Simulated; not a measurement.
Theory: DFT PBE, scalar-relativistic, plane waves, PAW. All cells share a 420 eV cutoff and Γ-centred k meshes spaced at most about 0.3 Å⁻¹ (about 0.25 or finer for metals, 2π included). Cells run with spin keep no moment; the others have no spin polarisation.

All energies are static (0 K, no zero-point motion).

Task: Order these relaxed structures of Li2TiO2 by energy, lowest first, with the energy over the lowest of them.
A.

```
Li Ti O
1.0
    -1.46387    1.91844    4.69516
     1.46387   -1.91844    4.69516
     1.46387    1.91844   -4.69516
Li Ti O
2 1 2
Direct
  0.30317 0.30317 0.00000
  0.69683 0.69683 0.00000
  0.00000 0.00000 0.00000
  0.85581 0.35581 0.50000
  0.14419 0.64419 0.50000
```

B.

```
Li Ti O
1.0
     2.99567    0.00000    0.00000
    -1.49783    2.59432    0.00000
     0.00000    0.00000   11.10769
Li Ti O
4 2 4
Direct
  0.66667 0.33333 0.06818
  0.66667 0.33333 0.43182
  0.33333 0.66667 0.93182
  0.33333 0.66667 0.56818
  0.00000 0.00000 0.25000
  0.00000 0.00000 0.75000
  0.33333 0.66667 0.12611
  0.33333 0.66667 0.37389
  0.66667 0.33333 0.87389
  0.66667 0.33333 0.62611
```

C.

```
Li Ti O
1.0
     2.97878    0.00000    0.00000
    -1.48939    2.57970    0.00000
     0.00000    0.00000    5.70109
Li Ti O
2 1 2
Cartesian
  1.4894 0.8599 2.0607
  0.0000 1.7198 3.6404
  0.0000 0.0000 0.0000
  0.0000 1.7198 1.4147
  1.4894 0.8599 4.2863
```

Result: A (0 meV/atom), B (21 meV/atom), C (109 meV/atom). Forms: A Immm; B P6_3/mmc; C P-3m1. Counting O atoms around Li and Ti (those within 1.25 times the shortest such distance or 1.15 times the sum of covalent radii; a plus sign parts nearer from farther groups): A has Li 4, Ti 4; B has Li 3+1, Ti 6; C has Li 3+1, Ti 6. All come from invented guesses.

The k mesh leaves some 4 meV/atom of noise in the energy of each metallic cell. A magnetic state wasn't ruled out in cells without spin, among them Immm. Cells relaxed within their symmetry can be saddle points. Some candidate types were left out of the draw beforehand, so a known form may be missing.
